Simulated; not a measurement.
The system is CuO.

```
CELL_PARAMETERS angstrom
3.17550 0.00000 0.00000
0.00000 3.17550 0.00000
0.00000 0.00000 4.64953
ATOMIC_POSITIONS crystal
Cu 0.00000 0.00000 0.00000
Cu 0.50000 0.50000 0.00000
O 0.50000 0.00000 0.26700
O 0.00000 0.50000 0.73300
```

The cell was built by a generator and needn't be a form met in nature.

Program: an electronic-structure code. Alike in all runs: potentials or basis built-in PAW; no spin polarisation; cell as given; k mesh 5 × 5 × 4; cutoff (eV) 420; smearing fermi-dirac 0.05 eV; the mesh is coarse, so values aren't converged. Hardware: 2 threads of Arm Neoverse V2 (shared host).

Task: Order these runs on this cell by their wall time, lowest first.
A. task band structure; level HSE06; points for each segment of the path 4
B. task single point; level PBE0
C. task band structure; level LDA; points for each segment of the path 14

Result: C (3.9 s), B (30 s), A (180 s).

Caveats: all runs use coarse meshes; the run has no spin polarisation.
